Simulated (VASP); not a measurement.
# Al9N in VASP: notebook, part 2 of 2

VASP 6.6.1. The steps go on from the part before.

## Step 5: Single point, PBE

The input, INCAR:

```
PREC     = Accurate       # precision mode
ENCUT    = 520            # plane-wave cutoff, eV
EDIFF    = 1E-6           # SCF threshold, eV
ISMEAR   = -1             # smearing method
SIGMA    = 0.05           # smearing width, eV
LREAL    = Auto         
LASPH    = True           # aspherical terms in the spheres
NELM     = 100            # most SCF steps
ALGO     = Fast           # electronic algorithm
ISIF     = 2              # what is computed and relaxed
LWAVE    = False          # write WAVECAR
LCHARG   = False          # write CHGCAR
GGA      = PE             # functional
NBANDS   = 48             # bands
```

The input, KPOINTS:

```
regular mesh
0
Gamma
  3 2 1
```

The input, POSCAR:

```
Al9N
1.0
    5.7275650000      0.0000000000      0.0000000000
    4.2956740000      7.4403250000      0.0000000000
    0.0000000000      0.0000000000     17.6765370000
Al N
18 2
Direct
    0.1666684695      0.1111107378      0.0565721668
    0.6666715249      0.1111107378      0.0565721668
    0.1666708227      0.4444429511      0.0565721668
    0.6666738781      0.4444429511      0.0565721668
    0.1666731759      0.7777751644      0.0565721668
    0.6666762313      0.7777751644      0.0565721668
   -0.1716214477      0.2020341853      0.1922944522
    0.3208504216      0.2349359739      0.1886964624
   -0.1647937265      0.5400704942      0.1875254186
    0.3377862900      0.5539542964      0.1922661662
   -0.2100228725      0.8930658271      0.1934485244
    0.3225348800      0.8913992332      0.1959433570
    0.0355641044     -0.0083329693      0.3286503459
    0.5057856210      0.0251601913      0.3309245470
    0.0244611649      0.3209268412      0.3253917891
    0.5675636117      0.3122309845      0.3325255394
    0.0183382678      0.6645677440      0.3226706679
    0.5110628851      0.6740162560      0.3202380647
    0.3108706394      0.3118412166      0.5603246835
    0.3691530347      0.1688098302      0.5534455080
```

Potentials or basis: VASP PAW PBE potentials, release 64 (Al, N).

Launch:

```sh
$ cat potpaw_PBE.64/Al/POTCAR potpaw_PBE.64/N/POTCAR > POTCAR
$ mpirun -np 1 vasp_std > vasp.out
```

OUTCAR:

```text
PREC = Accurate
   ENCUT = 520
   EDIFF = 1E-6
   ISMEAR = -1
   LREAL = Auto
   LASPH = True
   NELM = 100
   ISIF = 2
   GGA = PE

 ion  position               nearest neighbor table
   1  0.167  0.111  0.057-   4 2.86   2 2.86   3 2.86   5 2.86   2 2.86   6 2.86   8 2.88   7 2.93
                            12 2.96
   2  0.667  0.111  0.057-   7 2.82   1 2.86   3 2.86   4 2.86   6 2.86   5 2.86   1 2.86   8 2.90
                            11 2.92
   3  0.167  0.444  0.057-   8 2.81   9 2.84   6 2.86   4 2.86   2 2.86   5 2.86   1 2.86   4 2.86
                            10 2.92
   4  0.667  0.444  0.057-   9 2.79   1 2.86   3 2.86   5 2.86   6 2.86   2 2.86   3 2.86  10 2.90
                             7 3.00
   5  0.167  0.778  0.057-   6 2.86   4 2.86   3 2.86   1 2.86   2 2.86   6 2.86  10 2.92  12 2.95
                            11 3.06
   6  0.667  0.778  0.057-  11 2.83   3 2.86   5 2.86   4 2.86   2 2.86   5 2.86   1 2.86   9 2.91
                            12 3.00
   7  0.828  0.202  0.192-  12 2.75  11 2.77   8 2.78  16 2.80   2 2.82  13 2.89  10 2.92   9 2.93
                             1 2.93   8 2.97  15 3.00   4 3.00
   8  0.321  0.235  0.189-   9 2.71   7 2.78  10 2.79   3 2.81  11 2.82  15 2.83   1 2.88   2 2.90
                            12 2.95  14 2.96   7 2.97  16 3.14
   9  0.835  0.540  0.188-   8 2.71   4 2.79  10 2.79   3 2.84  18 2.85   6 2.91  11 2.91   7 2.93
[... 4 lines left out ...]
                            10 3.03  12 3.04   5 3.06  13 3.10
  12  0.323  0.891  0.196-  11 2.68  18 2.73  13 2.74   7 2.75  10 2.86   5 2.95   8 2.95   1 2.96
                             9 2.98   6 3.00  11 3.04  14 3.05
  13  0.036  0.992  0.329-  16 2.72  18 2.73  12 2.74  15 2.80  14 2.85  17 2.86   7 2.89  14 2.90
                            11 3.10
  14  0.506  0.025  0.331-  15 2.66  16 2.66  11 2.83  13 2.85  13 2.90   8 2.96  18 3.01  17 3.02
                            12 3.05
  15  0.024  0.321  0.325-  14 2.66  16 2.66  13 2.80   8 2.83  17 2.94   9 2.94  18 2.99   7 3.00
                            16 3.08
  16  0.568  0.312  0.333-  15 2.66  14 2.66  13 2.72   7 2.80  18 2.97  10 3.08  15 3.08  17 3.09
                             8 3.14
  17  0.018  0.665  0.323-  10 2.80  13 2.86  18 2.86  18 2.87  11 2.87  15 2.94   9 3.01  14 3.02
                            16 3.09
  18  0.511  0.674  0.320-  13 2.73  12 2.73   9 2.85  10 2.86  17 2.86  17 2.87  16 2.97  15 2.99
                            14 3.01
  19  0.311  0.312  0.560-  20 1.11
  20  0.369  0.169  0.553-  19 1.11

  LATTYP: Found a simple monoclinic cell.
 ALAT       =     5.7275650000
 B/A-ratio  =     3.0862219809
 C/A-ratio  =     1.3228756151
 COS(beta)  =    -0.1889822093

  Lattice vectors:

 A1 = (   5.7275650000,   0.0000000000,   0.0000000000)
 A2 = (   0.0000000000,   0.0000000000, -17.6765370000)
 A3 = (  -1.4318910000,   7.4403250000,   0.0000000000)

Analysis of symmetry for initial positions (statically):
=====================================================================
 Subroutine PRICEL returns:
 Original cell was already a primitive cell.

 Routine SETGRP: Setting up the symmetry group for a
 simple monoclinic supercell.

 Subroutine GETGRP returns: Found  1 space group operations
 (whereof  1 operations were pure point group operations)
 out of a pool of  4 trial point group operations.

The static configuration has the point symmetry C_1 .

Analysis of symmetry for dynamics (positions and initial velocities):
=====================================================================
 Subroutine PRICEL returns:
 Original cell was already a primitive cell.

[... 125 lines left out ...]
   total plane-waves  NPLWV = 430080
   dimension x,y,z NGX =    48 NGY =   64 NGZ =  140
   dimension x,y,z NGXF=    96 NGYF=  128 NGZF=  280
   ions per type =              18   2
   NGX,Y,Z   is equivalent  to a cutoff of  13.93, 12.38, 13.17 a.u.
   NGXF,Y,Z  is equivalent  to a cutoff of  27.86, 24.77, 26.33 a.u.
 SYSTEM =  unknown system
   PREC   = accura    normal or accurate (medium, high low for compatibility)
   ISTART =      0    job   : 0-new  1-cont  2-samecut
   ICHARG =      2    charge: 1-file 2-atom 10-const
   ISPIN  =      1    spin polarized calculation?
   LNONCOLLINEAR =      F non collinear calculations
   LSORBIT =      F    spin-orbit coupling
   LASPH  =      T    aspherical Exc in radial PAW
   ENCUT  =  520.0 eV  38.22 Ry    6.18 a.u.  10.65 15.97 32.87*2*pi/ulx,y,z
   NELM   =    100;   NELMIN=  2; NELMDL= -5     # of ELM steps
   EDIFF  = 0.1E-05   stopping-criterion for ELM
   LREAL  =      T    real-space projection
   EDIFFG = 0.1E-04   stopping-criterion for IOM
   NSW    =      0    number of steps for IOM
   IBRION =     -1    ionic relax: 0-MD 1-quasi-New 2-CG
   NFREE  =      0    steps in history (QN), initial steepest desc. (CG)
   ISIF   =      2    stress and relaxation
   ISYM   =      2    0-nonsym 1-usesym 2-fastsym
   POTIM  = 0.5000    time-step for ionic-motion
   TEBEG  =    0.0;   TEEND  =   0.0 temperature during run
   PSTRESS=    0.0 pullay stress
   NELECT =      64.0000    total number of electrons
   NUPDOWN=      -1.0000    fix difference up-down
   EMIN   =  10.00;   EMAX   =-10.00  energy-range for DOS
   EFERMI =   0.00;   METHOD = LEGACY
   ISMEAR =    -1;   SIGMA  =   0.05  broadening in eV -4-tet -1-fermi 0-gaus
   EFERMI_NEDOS =   21; number of points for ismear=-14 and -15
   IALGO  =     68    algorithm
   IMIX   =      4    mixing-type and parameters
     AMIX     =   0.40;   BMIX     =  1.00
     AMIX_MAG =   1.60;   BMIX_MAG =  1.00
  volume/ion in A,a.u.               =      37.66       254.17
  Fermi-wavevector in a.u.,A,eV,Ry     =   0.719695  1.360026  7.047285  0.517961
  Thomas-Fermi vector in A             =   1.808956
   LORBIT       =      0    0 simple, 1 ext, 2 COOP (PROOUT), +10 PAW based schemes
   GGA     = PE    functional components
   LHFCALC =     F    Hartree Fock is set to
   AEXX    =    0.0000 exact exchange contribution
   IVDW    =     0    specifies the selected vdW correction
   LEPSILON=     F    determine dielectric tensor
   LRPA    =     F    only Hartree local field effects (RPA)
 non-spin polarized calculation
 RMM-DIIS sequential band-by-band and
  energy-cutoff  :      520.00
  volume of cell :      753.28
 maximum number of plane-waves:     20332
 NGX is ok and might be reduce to    42
   NGX = 21   NGY = 31   NGZ = 65

 number of electron      64.0000001 magnetization

 Free energy of the ion-electron system (eV)
  ---------------------------------------------------
  ext. energy  EPLUGINS =         0.00000000
  ---------------------------------------------------
  free energy    TOTEN  =       -79.68423010 eV

  energy without entropy =      -79.55110658  energy(sigma->0) =      -79.61766834

 E-fermi :   0.8189     XC(G=0):  -5.5271

 val. band max:        0.8123422847   @ k =   0.0000   0.5000   0.0000
 cond. band min:       0.8292446563   @ k =   0.3333   0.5000   0.0000
 fundamental gap:      0.0169023716
 Fermi energy:         0.8189471286

 k-point     1 :       0.0000    0.0000    0.0000
  band No.  band energies     occupation
      1     -23.3231      2.00000
      2      -9.3811      2.00000
      3      -8.5539      2.00000
      4      -7.7246      2.00000
      5      -6.7718      2.00000
      6      -6.7051      2.00000
[... 177 lines left out ...]
     43       3.2687      0.00000
     44       3.3489      0.00000
 [bands above 44 left out]

------------------------ aborting loop because EDIFF is reached ----------------------------------------

  FORCE on cell =-STRESS in cart. coord.  units (eV):
  Direction    XX          YY          ZZ          XY          YZ          ZX
  --------------------------------------------------------------------------------------
  -------------------------------------------------------------------------------------
  Total       -7.9554932     -5.7209786      1.0168728     -1.0601777      0.3967834     -0.7541241
  in kB      -16.9207095    -12.1680725      2.1628086     -2.2549146      0.8439271     -1.6039627
  external PRESSURE =      -8.9753245 kB  Pullay stress =       0.0000000 kB

 VOLUME and BASIS-vectors are now :
 -----------------------------------------------------------------------------
  energy-cutoff  :      520.00
  volume of cell :      753.28
      direct lattice vectors                 reciprocal lattice vectors
     5.727565000  0.000000000  0.000000000     0.174594265 -0.100802054  0.000000000
     4.295674000  7.440325000  0.000000000     0.000000000  0.134402731  0.000000000
     0.000000000  0.000000000 17.676537000     0.000000000  0.000000000  0.056572167

 POSITION                                       TOTAL-FORCE (eV/Angst)
 -----------------------------------------------------------------------------------
      1.43190      0.82670      1.00000        -0.026697     -0.016052      0.068766
      4.29570      0.82670      1.00000        -0.102086     -0.048861     -0.040289
      2.86380      3.30680      1.00000         0.096228     -0.003185     -0.189615
      5.72760      3.30680      1.00000        -0.075689     -0.109575     -0.103973
      4.29570      5.78690      1.00000        -0.016873      0.028510      0.154251
      7.15950      5.78690      1.00000        -0.014153      0.082754      0.008830
[... 12 lines left out ...]
      3.12010      2.32020      9.90460         0.245623      0.924239      0.114189
      2.83950      1.25600      9.78300        -0.247731     -0.923261     -0.104074
 -----------------------------------------------------------------------------------
    total drift:                                0.013176      0.003791      0.002883

  FREE ENERGIE OF THE ION-ELECTRON SYSTEM (eV)
  ---------------------------------------------------
  free  energy   TOTEN  =       -79.6842301007 eV

  energy  without entropy=      -79.5511065807  energy(sigma->0) =      -79.61766834
```

It took 6.4 min on 1 thread of AMD EPYC 7R43 (Zen 3), shared host; peak memory 0.79 GiB.

What came out:

```
Free energy            : -79.6842 eV
Largest force          : 0.963 eV/Å
Band gap on the k mesh : none (metal or under the smearing width)
```

Forces in eV/Å, atoms in the order of the input:
```
Al  -0.027 -0.016  0.069
Al  -0.102 -0.049 -0.040
Al   0.096 -0.003 -0.190
Al  -0.076 -0.110 -0.104
Al  -0.017  0.029  0.154
Al  -0.014  0.083  0.009
Al   0.298  0.369 -0.020
Al  -0.071 -0.367  0.271
Al   0.094  0.352  0.181
Al  -0.094  0.121 -0.127
Al   0.536 -0.402 -0.083
Al  -0.190 -0.049 -0.521
Al  -0.209 -0.067  0.076
Al   0.003 -0.770 -0.153
Al   0.297  0.512 -0.060
Al  -0.494  0.750 -0.175
Al  -0.154 -0.061  0.212
Al   0.126 -0.322  0.490
N    0.246  0.924  0.114
N   -0.248 -0.923 -0.104
```

Levels at points of the mesh, in eV from the Fermi level:
```
           k point  band 28  band 29  band 30  band 31  band 32  band 33  band 34  band 35  band 36  band 37
(0.00, 0.00, 0.00)    -0.54    -0.43    -0.26    -0.13    -0.06     0.01     0.15     0.25     0.57     1.33
(0.00, 0.50, 0.00)    -1.36    -1.28    -0.32    -0.29    -0.12    -0.07    -0.02    -0.01     0.97     1.24
```

Caveat: the k mesh is coarse (spacing up to 0.42 Å⁻¹), so the values aren't converged; the standard files for N, O and F lose accuracy on very short bonds.
